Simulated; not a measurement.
Computed with an electronic-structure code, DFT PBE, scalar-relativistic, plane waves, PAW. All cells share a 420 eV cutoff and Γ-centred k meshes spaced at most about 0.3 Å⁻¹ (about 0.25 or finer for metals, 2π included). Spin is collinear in cells that carry moments; the others ran without spin or lost their moments.

Each guess is relaxed in cell and atoms at zero pressure, on a coarse mesh first where it starts far from rest and then on a converged one. The steps can't lower the symmetry of the start, but it can rise. Energies are static (0 K, no zero-point motion).

Two unrelaxed guesses for Sc3B2Sb:

Guess 1.

```
CELL_PARAMETERS angstrom
5.85276 0.00000 0.00000
-2.92638 5.06864 0.00000
0.00000 0.00000 4.08276
ATOMIC_POSITIONS crystal
Sc 0.46718 0.53282 0.00000
Sc 0.46718 0.93436 0.00000
Sc 0.06564 0.53282 0.00000
B 0.66667 0.33333 0.00000
B 0.66667 0.33333 0.50000
Sb 0.00000 0.00000 0.00000
```

Guess 2.

```
CELL_PARAMETERS angstrom
4.36523 0.00000 0.00000
0.00000 4.36523 0.00000
0.00000 0.00000 6.50792
ATOMIC_POSITIONS crystal
Sc 0.50000 0.00000 0.84796
Sc 0.00000 0.50000 0.84796
Sc 0.50000 0.50000 0.73193
B 0.50000 0.00000 0.57800
B 0.00000 0.50000 0.57800
Sb 0.00000 0.00000 0.18689
```

Task: Where do they end, and which end is lower?

Result: Guess 1 ends lower, by 162 meV/atom. Guess 1: P-6m2 at 20.2 Å³/atom → P-6m2 at 21.1 Å³/atom; Guess 2: P4mm at 20.7 Å³/atom → P4/mmm at 18.9 Å³/atom. Counting B or Sb atoms around Sc (for each partner element, those within 1.25 times its shortest distance or 1.15 times the sum of covalent radii, where it is the nearest in units of that sum or under 1.3; a plus sign parts groups by distance over the sum of covalent radii; a slash parts the counts of unlike sites), the end of guess 1 has Sc 1+4 and the end of guess 2 has Sc 2+4/4+4. The end of guess 1 holds B–B chains (shortest 1.59 Å); in the end of guess 2 the shortest B–B distance is 3.47 Å. End of guess 1. Conventional cell: a = 6.783 Å, c = 3.176 Å. Around Sc lie 1 B at 2.14 Å, 2 B at 2.67 Å, 4 Sc at 3.07–3.18 Å and 2 Sb at 3.40 Å; B on its first site is surrounded by 2 B at 1.59 Å and 3 Sc at 2.14 Å; Sb is surrounded by 2 Sb at 3.18 Å and 6 Sc at 3.40 Å; 1 more site not described. End of guess 2. Conventional cell: a = 4.914 Å, c = 4.694 Å. Sc on a site of symmetry mmm has 2 B at 2.35 Å, 4 Sb at 3.40 Å and 8 Sc at 3.40–3.47 Å; B is surrounded by 4 Sc at 2.35–2.46 Å and 2 Sb at 2.46 Å; Sb has 4 B at 2.46 Å and 12 Sc at 3.40–3.47 Å; 1 more site not described.

Ends held by symmetry can be saddle points. Neither end is the lowest form computed: that has space group P4/mmm (No. 123) and lies 179 meV/atom below the better end. Even the lowest of the cells shown lies +0.05 eV/atom against the elements. These runs have no spin–orbit coupling, which can matter for Sb. Another magnetic order may lie lower. Some structure types and database cells were kept out of the candidates from the start, so a known form may be missing.
